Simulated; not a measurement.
Method: DFT PBE, scalar-relativistic, plane waves, PAW. Settings: cutoff 420 eV, Γ-centred meshes spaced at most about 0.3 Å⁻¹, and about 0.25 Å⁻¹ or finer for metals (2π included), Gaussian smearing. No spin polarisation.

Temperature and zero-point effects are left out.

Compare these two cells of TeO4, each relaxed at this level.

A.

```
CELL_PARAMETERS angstrom
2.76646 -2.73160 0.00000
2.76646 2.73160 0.00000
-1.01263 0.00000 4.77483
ATOMIC_POSITIONS crystal
Te 0.00000 0.00000 0.00000
O 0.10174 0.10174 0.43868
O 0.89826 0.89826 0.56132
O 0.50000 0.00000 0.00000
O 0.00000 0.50000 0.00000
```

B.

```
CELL_PARAMETERS angstrom
5.61914 0.00000 0.00000
0.00000 7.26712 0.00000
-1.49408 0.00000 5.09243
ATOMIC_POSITIONS crystal
Te 0.00000 0.10121 0.25000
Te 0.00000 0.89879 0.75000
O 0.21358 0.06469 0.01182
O 0.78641 0.06469 0.48818
O 0.78641 0.93531 0.98818
O 0.21358 0.93531 0.51182
O 0.86953 0.34141 0.13525
O 0.13047 0.34141 0.36475
O 0.13047 0.65859 0.86475
O 0.86953 0.65859 0.63525
```

Task: Which is lower in energy, and by how much?

Result: A is lower, by 111 meV/atom. A has space group C2/m (No. 12), 14.4 Å³/atom and no gap on its mesh; B has space group P2/c (No. 13), 20.8 Å³/atom and a gap of 1.08 eV. Counting O atoms around Te (those within 1.25 times the shortest such distance or 1.15 times the sum of covalent radii, 1.27 where that leaves under three), A and B both have Te 6. A holds O–O pairs (shortest 1.38 Å, as in superoxide); B holds Te–Te chains (shortest 3.03 Å). Both come from invented guesses.

Weakly bound directions are ill-defined at this level, which has no dispersion term (P2/c), and this can change margins and order among such cells. Spin–orbit coupling, which can matter for Te, is left out. Kohn–Sham gaps at this level usually fall short of measured ones. The missing spin–orbit coupling can work the other way here. Cells relaxed within their symmetry can be saddle points.
